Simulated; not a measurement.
Pressure against volume in NbS2F

The structure comes from a generated guess, relaxed at this level; another structure or a mixture of phases may lie lower.

Method: DFT PBE, scalar-relativistic, plane waves, PAW. The final run on the 4-atom cell used 420 eV, a Γ-centred 8×8×6 mesh, 0.02 eV smearing and no spin polarisation.

```
Nb S F
1.0
     6.33788   -1.91576    0.00000
     6.33788    1.91576    0.00000
    -2.90172    0.00000    5.41130
Nb S F
1 2 1
Direct
  0.99540 0.99540 0.96196
  0.01363 0.01363 0.63129
  0.38688 0.38688 0.96329
  0.15084 0.15084 0.22566
```

The cell was set to several volumes, with shape and atoms relaxed at each where symmetry leaves them free. Pressure is positive in compression, and energies count from the lowest row.

| row | V (Å³/atom) | P (GPa) | ΔE (meV/atom) | gap on mesh (eV) |
| --- | --- | --- | --- | --- |
| 1 | 28.909 | 0.39 | 3.8 | 1.69 |
| 2 | 29.895 | ? | ? | ? |
| 3 | 30.880 | 0.17 | 0.9 | 1.77 |
| 4 | 31.866 | 0.09 | 0.2 | 1.80 |
| 5 | 32.852 | 0.01 | 0.0 | 1.83 |
| 6 | 33.837 | -0.04 | 0.0 | 1.86 |
| 7 | 34.823 | -0.07 | 0.2 | 1.89 |
| 8 | 36.137 | -0.10 | 0.7 | 1.92 |

Question: Find B = −V·ΔP/ΔV from rows 4 and 6 and from rows 1 and 3, and from the two its slope B′ and its value B0 at zero pressure.

Answer: Rows 4 and 6 give −(31.866 + 33.837)/2 × (-0.04 − (0.09))/(33.837 − 31.866) = 2.2 GPa at a mean pressure of 0.02 GPa. Rows 1 and 3 give −(28.909 + 30.880)/2 × (0.17 − (0.39))/(30.880 − 28.909) = 3.3 GPa at a mean pressure of 0.28 GPa. So B′ = (3.3 − 2.2)/(0.28 − (0.02)) = 4.23 and B0 = 2.2 − 4.23 × (0.02) = 2.1 GPa. A third-order Birch–Murnaghan fit to all the energies gives B0 = 1.3 GPa and B′ = 10.3.

Question: Estimate the pressure and energy of row 2.

Answer: From row 5, V0 = 32.852 × (1 + (0.01)/2.1) = 33.008 Å³/atom. Murnaghan's form P = (B0/B′)·[(V0/V)^B′ − 1] gives (2.1/4.23) × [(33.008/29.895)^4.23 − 1] = 0.26 GPa; the computed pressure is 0.27 GPa, so the estimate is off by -0.01 GPa. The work of compression from row 3, with the mean of the two pressures, gives ΔE = 0.9 + (0.26 + 0.17)/2 × (30.880 − 29.895)/160.2 × 1000 = 2.2 meV/atom (1 eV/Å³ = 160.2 GPa); the computed value is 2.0 meV/atom.

Question: Fit the gap against pressure through the other rows and estimate it at the computed pressure of row 2.

Answer: Over the 7 rows the mean pressure is 0.0643 GPa and the mean gap is 1.823 eV. The sums of products of deviations are S_xx = 0.1768 and S_xy = -0.07869, so the slope is -0.07869/0.1768 = -0.4451 (r = -0.98, rms misfit 0.01 eV). At 0.27 GPa the line gives 1.823 + (-0.4451) × (0.27 − 0.0643) = 1.73 eV. The computed value is 1.73 eV, so the line is off by 0.00 eV, no more than the largest miss among the fitted rows (0.02 eV).

No dispersion correction is applied, so the spacing and binding between layers, chains or molecules are poorly described. Kohn–Sham gaps at this level usually fall short of measured ones. All volumes keep the k mesh of the relaxed cell. A later test with randomly moved atoms came back to the same energy, though modes that don't fit the test's cell weren't probed.

Wall time of the runs with 4 atoms in the input, where recorded: PBE cell relaxation (2 runs), 62 to 69 s each; PBE fixed-volume relaxation (7 runs), 2.1 to 2.9 min each. They ran on one thread of Arm Neoverse V1. Launch command: `dft run input.yaml --threads 1 --pin off --max-ram 2560MiB --backend cpu --events-out ev --progress --plain --runs-dir out`. This isn't a like-for-like benchmark. The hosts were shared with other jobs. The program was a development build.
